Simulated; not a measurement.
**Equation of state of caesium, dhcp**

Computed with an electronic-structure code, DFT, PBEsol, plane waves (420 eV) with PAW, scalar-relativistic. The PAW files were generated under PBE, with cores re-solved for the functional.

The cell is scaled uniformly from the relaxed one, with fractional coordinates and shape fixed. Energies are extrapolated to zero smearing, pressures are those at the given smearing. Magnetic state: spin not included.

```json
{"V (Å³/atom)": "97.194", "E − E₀ (meV/atom)": "10.5", "P (GPa)": "0.28"}
{"V (Å³/atom)": "101.612", "E − E₀ (meV/atom)": "4.1", "P (GPa)": "0.16"}
{"V (Å³/atom)": "106.030", "E − E₀ (meV/atom)": "0.7", "P (GPa)": "0.06"}
{"V (Å³/atom)": "110.448", "E − E₀ (meV/atom)": "0.0", "P (GPa)": "-0.02"}
{"V (Å³/atom)": "114.866", "E − E₀ (meV/atom)": "1.6", "P (GPa)": "-0.09"}
{"V (Å³/atom)": "119.284", "E − E₀ (meV/atom)": "5.0", "P (GPa)": "-0.15"}
{"V (Å³/atom)": "123.702", "E − E₀ (meV/atom)": "10.0", "P (GPa)": "-0.20"}
```

Question: Fit a third-order Birch-Murnaghan equation.

Answer: V₀ = 109.50 Å³/atom, B₀ = 2.1 GPa, B₀′ = 3.2.

Cost: 7 timed runs behind this (PBEsol equation of state; inputs of 4 atoms) took 6.5 to 11 s of wall time each (median 7.7 s), on 2 threads of Intel Xeon Platinum 8375C (Ice Lake). The hosts were shared, and the program was a development build.
